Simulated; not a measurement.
## Equation of state of niobium, fcc

Method: DFT, revPBE, plane waves (420 eV) with PAW, scalar-relativistic. (PAW data from PBE, frozen cores regenerated.)

The cell is scaled uniformly from the relaxed one, with fractional coordinates and shape fixed. Energies are extrapolated to zero smearing, pressures are those at the given smearing. Magnetic state: spin not included.

```json
{"V (Å³/atom)": "16.750", "E − E₀ (meV/atom)": "157.3", "P (GPa)": "25.09"}
{"V (Å³/atom)": "17.511", "E − E₀ (meV/atom)": "63.9", "P (GPa)": "15.00"}
{"V (Å³/atom)": "18.272", "E − E₀ (meV/atom)": "14.0", "P (GPa)": "6.67"}
{"V (Å³/atom)": "19.034", "E − E₀ (meV/atom)": "0.1", "P (GPa)": "-0.23"}
{"V (Å³/atom)": "19.795", "E − E₀ (meV/atom)": "15.9", "P (GPa)": "-5.94"}
{"V (Å³/atom)": "20.556", "E − E₀ (meV/atom)": "56.6", "P (GPa)": "-10.68"}
{"V (Å³/atom)": "21.318", "E − E₀ (meV/atom)": "117.7", "P (GPa)": "-14.58"}
```

(1) Fit a third-order Birch-Murnaghan equation.

Results:

(1) V₀ = 18.99 Å³/atom, B₀ = 158 GPa, B₀′ = 3.7.

Time and hardware: 7 timed runs behind this (revPBE equation of state) took 0.57 to 0.73 s of wall time each (median 0.7 s), on 2 threads of Arm Neoverse V2. The hosts were shared with other jobs. The program was a development build.
